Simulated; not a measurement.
Computed with DFT PBE, scalar-relativistic, plane waves, PAW. All cells share a 420 eV cutoff and Γ-centred k meshes spaced at most about 0.3 Å⁻¹ (about 0.25 or finer for metals, 2π included). Spin is collinear.

Each guess is relaxed in cell and atoms at zero pressure, on a coarse mesh first where it starts far from rest and then on a converged one. The steps can't lower the symmetry of the start, but it can rise. Energies are static (0 K, no zero-point motion).

Two unrelaxed guesses for CrAuF3:

Guess 1. (collinear spin from parallel moments)

```cif
data_structure
_symmetry_space_group_name_H-M 'Pm-3m'
_symmetry_Int_Tables_number 221
_cell_length_a 3.7770
_cell_length_b 3.7770
_cell_length_c 3.7770
_cell_angle_alpha 90.000
_cell_angle_beta 90.000
_cell_angle_gamma 90.000
_cell_volume 53.88
loop_
_atom_site_label
_atom_site_type_symbol
_atom_site_symmetry_multiplicity
_atom_site_Wyckoff_symbol
_atom_site_fract_x
_atom_site_fract_y
_atom_site_fract_z
_atom_site_occupancy
Cr1 Cr 1 a 0.00000 0.00000 0.00000 1
Au1 Au 1 b 0.50000 0.50000 0.50000 1
F1 F 3 d 0.50000 0.00000 0.00000 1
```

Guess 2. (collinear spin from parallel moments)

```cif
data_structure
_symmetry_space_group_name_H-M 'Pm-3m'
_symmetry_Int_Tables_number 221
_cell_length_a 3.9308
_cell_length_b 3.9308
_cell_length_c 3.9308
_cell_angle_alpha 90.000
_cell_angle_beta 90.000
_cell_angle_gamma 90.000
_cell_volume 60.74
loop_
_atom_site_label
_atom_site_type_symbol
_atom_site_symmetry_multiplicity
_atom_site_Wyckoff_symbol
_atom_site_fract_x
_atom_site_fract_y
_atom_site_fract_z
_atom_site_occupancy
Cr1 Cr 1 a 0.00000 0.00000 0.00000 1
Au1 Au 1 b 0.50000 0.50000 0.50000 1
F1 F 3 c 0.00000 0.50000 0.50000 1
```

Question: Where do they end, and which end is lower?

Answer: Guess 1 ends lower, by 0.91 eV/atom. Guess 1: Pm-3m at 10.8 Å³/atom → Pm-3m (cubic perovskite type) at 13.6 Å³/atom; Guess 2: Pm-3m at 12.1 Å³/atom → Pm-3m (cubic perovskite type) at 17.6 Å³/atom. Counting F atoms around Au and Cr (those within 1.25 times the shortest such distance or 1.15 times the sum of covalent radii; the shortest distance is added where it is long for a bond), the end of guess 1 has Cr 6, Au 12 from 2.9 Å and the end of guess 2 has Cr 12 from 3.1 Å, Au 6. End of guess 1. Conventional cell: a = 4.077 Å. Cr is surrounded by 6 F at 2.04 Å; around Au lie 12 F at 2.88 Å (long contacts); F has 2 Cr at 2.04 Å, 4 Au at 2.88 Å and 8 F at 2.88 Å. End of guess 2. Conventional cell: a = 4.446 Å. Cr is surrounded by 12 F at 3.14 Å (long contacts); Au is surrounded by 6 F at 2.22 Å; F is surrounded by 2 Au at 2.22 Å, 4 Cr at 3.14 Å and 8 F at 3.14 Å.

Ends held by symmetry can be saddle points. Spin–orbit coupling, which can matter for Au, is left out. In such compounds of Cr a zero gap at this level may well be an artefact, since no Hubbard U is applied. Another magnetic order may lie lower.
